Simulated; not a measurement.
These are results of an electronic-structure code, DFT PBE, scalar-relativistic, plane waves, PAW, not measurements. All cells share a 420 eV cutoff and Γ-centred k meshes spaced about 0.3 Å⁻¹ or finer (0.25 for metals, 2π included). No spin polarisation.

All energies are static (0 K, no zero-point motion).

Two forms of Nb2SnSe were relaxed alike.

A.

```xyz
4
Lattice="3.3804 0.0000 0.0000 -1.6902 2.9275 0.0000 0.0000 0.0000 7.7982" Properties=species:S:1:pos:R:3 pbc="T T T"
Nb    0.0000    1.9517    5.6533
Nb    0.0000    1.9517    2.1449
Sn    1.6902    0.9758    0.0000
Se    0.0000    0.0000    3.8991
```

B.

```xyz
4
Lattice="4.6139 0.0000 0.0000 0.0000 1.6867 5.2070 0.0000 -1.6867 5.2070" Properties=species:S:1:pos:R:3 pbc="T T T"
Nb    0.0000    0.0000    0.7829
Nb    2.3070    0.0000    9.5090
Sn    2.3070    0.0000    6.6245
Se    0.0000    0.0000    3.9115
```

**Question.** Which is lower in energy, and by how much?

**Answer.** A is lower, by 167 meV/atom. A has space group P-6m2 (No. 187), 19.3 Å³/atom and no gap on its mesh; B has space group Amm2 (No. 38), 20.3 Å³/atom and no gap. Counting Nb or Sn atoms around Se (for each partner element, those within 1.25 times its shortest distance or 1.15 times the sum of covalent radii, where it is the nearest in units of that sum or under 1.3), A has Se 6 and B has Se 7. The denser one is the lower, and pressure would at first widen the difference. In A, Nb has 3 Se at 2.62 Å, 3 Sn at 2.90 Å and 7 Nb at 3.38–3.51 Å; Sn has 6 Nb at 2.90 Å and 6 Sn at 3.38 Å; Se is surrounded by 6 Nb at 2.62 Å. In B, Nb on its first site has 2 Se at 2.68 Å, 2 Nb at 2.86 Å, 4 Sn at 2.93 Å, 1 Se at 3.13 Å and 2 Nb at 3.37 Å; around Sn lie 7 Nb at 2.87–2.93 Å; Se has 2 Nb at 2.68 Å, 4 Nb at 2.88 Å and 1 Nb at 3.13 Å; 1 more site not described. Both come from trial cells of a structure search.

With atoms moved at random, A came back. B had no clear such test and can be a saddle point.

Wall-clock times, where recorded: PBE cell relaxation (2 runs, 4 atoms), 3 to 10 min each on one thread; PBE phonon run, 14 min on 3 threads. They ran on Intel Xeon at 2.5 GHz (Skylake/Cascade Lake). Launch command of the longest: `dft run input.yaml --threads 3 --pin off --max-ram 7680MiB --backend cpu --events-out ev --progress --plain --runs-dir out`. The times give a sense of scale, and aren't a controlled comparison. The hosts were shared, and the program was a development build.
